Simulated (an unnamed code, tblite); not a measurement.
# BiB₂P with GFN2-xTB from a Python script

These are simulated results from tblite 0.8.0, not measurements. The cell was built from a prototype and was relaxed with r2SCAN in plane waves (unnamed code). It may be hypothetical. All runs are without spin polarisation.

It is tetragonal, P-4m2 (No. 115); conventional cell a = 3.501 Å, c = 5.085 Å, 15.58 Å³ an atom. P is surrounded by 4 B at 2.04 Å; B is surrounded by 2 P at 2.04 Å and 2 Bi at 2.31 Å; Bi is surrounded by 4 B at 2.31 Å and 4 Bi at 3.50 Å.

tblite solves periodic systems at the zone centre alone, so the script builds a cluster of 3×3×2 conventional cells (72 atoms), which folds in a coarse mesh of k points.

run.py reads:

```python
import json
from ase import Atoms
from ase.build import make_supercell
from ase.units import Bohr, GPa, Hartree
from tblite.interface import Calculator

atoms = Atoms(['P', 'B', 'Bi', 'B'],
              cell=[[3.500851, 0.0, 0.0], [0.0, 3.500851, 0.0], [0.0, 0.0, 5.084964]],
              scaled_positions=[[-0.0, -0.0, -0.0], [0.0, 0.5, 0.795352], [0.5, 0.5, 0.5], [0.5, 0.0, 0.204648]],
              pbc=True)
cluster = make_supercell(atoms, [[3, 0, 0], [0, 3, 0], [0, 0, 2]])
calc = Calculator('GFN2-xTB', cluster.numbers, cluster.positions / Bohr, lattice=cluster.cell[:] / Bohr, periodic=cluster.pbc)
calc.set('temperature', 0.02 / Hartree)
calc.set('max-iter', 150)
res = calc.singlepoint()
levels = res.get('orbital-energies') * Hartree
nv = round(res.get('orbital-occupations').sum() / 2)
cells = len(cluster) // len(atoms)
out = {'energy_per_cell': res.get('energy') * Hartree / cells, 'homo': levels[nv - 1], 'lumo': levels[nv],
       'stress': (-res.get('virial') * Hartree / cluster.get_volume() / GPa).tolist(), 'charges': res.get('charges')[:len(atoms)].tolist(), 'electrons': 2 * nv / cells}
json.dump(out, open('results.json', 'w'))
for key, value in out.items():
    print(key, value)
```

Command: `python run.py`.

Output:

```
------------------------------------------------------------
  cycle        total energy    energy error   density error
------------------------------------------------------------
      1     -131.1614504515  -1.3173483E+02   4.2472763E-01
      2     -131.5951763648  -4.3372591E-01   2.5889306E-01
      3     -130.2766765703   1.3184998E+00   1.6725237E-01
      4     -130.1056957811   1.7098079E-01   1.2220560E-01
      5     -132.0950267971  -1.9893310E+00   4.6790280E-02
      6     -132.3240783715  -2.2905157E-01   1.7934892E-02
      7     -132.2355058778   8.8572494E-02   2.6110375E-02
      8     -132.3297001354  -9.4194258E-02   2.0534515E-03
      9     -132.3284093623   1.2907732E-03   3.3791057E-03
     10     -132.3299589178  -1.5495555E-03   3.9676053E-04
     11     -132.3299743481  -1.5430314E-05   1.3451571E-04
     12     -132.3299734139   9.3418532E-07   1.5060668E-04
     13     -132.3299745595  -1.1455547E-06   1.1461307E-04
     14     -132.3299763336  -1.7741177E-06   1.0942206E-05
     15     -132.3299763224   1.1243515E-08   1.2820794E-05
------------------------------------------------------------

energy_per_cell -200.04900379460386
homo -7.619242031051253
lumo -7.267978469862992
stress [[-0.5345469735598746, -8.573800497154429e-07, -2.281466788443104e-06], [-8.573800497304565e-07, -0.5345271723020278, -2.2865253302135775e-06], [-2.2814667885243976e-06, -2.2865253301136466e-06, -3.808310431590159]]
charges [-0.38663978628917123, 0.13882889960048228, 0.10900351936105368, 0.13882428328110952]
electrons 16.0
```

The cycle table is in hartree for the whole cluster, and the lines after it are in eV (the energy for one cell). The printed stress is in GPa and positive in compression, and the pressure is its mean diagonal.

GFN2-xTB gives a gap of 0.35 eV. On the same cell, plane-wave PBE (unnamed code, 8×8×6 k points and the special points) gives no gap (an overlap of 0.28 eV at the points read) and r2SCAN no gap (an overlap of 0.17 eV at the points read); on shared hosts these took about 8.7 and 21 core-seconds on the 4-atom cell. Spin-orbit coupling, left out in all these runs, can cut or reorder the gap by tenths of an eV, up to about 1 eV with Pb or Bi. It shows a gap where PBE has none, though the cluster may miss the k points where PBE's bands overlap. xTB was fitted to molecules, so gaps, charges and pressures of solids can be far off, and the gap also depends on the size of the cluster.

The same script was run on cells scaled at fixed shape and fractional coordinates:

```json
{"volume (Å³/atom)": "13.71", "energy (meV/atom)": "78.8", "pressure (GPa, positive in compression)": "17.14", "gap (eV)": "0.11"}
{"volume (Å³/atom)": "14.65", "energy (meV/atom)": "12.2", "pressure (GPa, positive in compression)": "6.18", "gap (eV)": "0.23"}
{"volume (Å³/atom)": "15.58", "energy (meV/atom)": "0.0", "pressure (GPa, positive in compression)": "-1.63", "gap (eV)": "0.35"}
{"volume (Å³/atom)": "16.52", "energy (meV/atom)": "26.5", "pressure (GPa, positive in compression)": "-7.16", "gap (eV)": "0.46"}
{"volume (Å³/atom)": "17.45", "energy (meV/atom)": "80.5", "pressure (GPa, positive in compression)": "-11.32", "gap (eV)": "0.55"}
```

A Birch-Murnaghan fit puts the minimum at 15.36 Å³/atom, 1.4 % below the given cell, with a bulk modulus of 117 GPa at fixed shape.

xTB was fitted mostly to molecules, and a small cluster samples few k points, so gaps, pressures and kinks along a curve can be far from a solid's.

Spin-orbit coupling is left out; in compounds of Pb, Bi, Tl or Hg it can lower a gap by up to about 1 eV, split its edges or invert the bands.
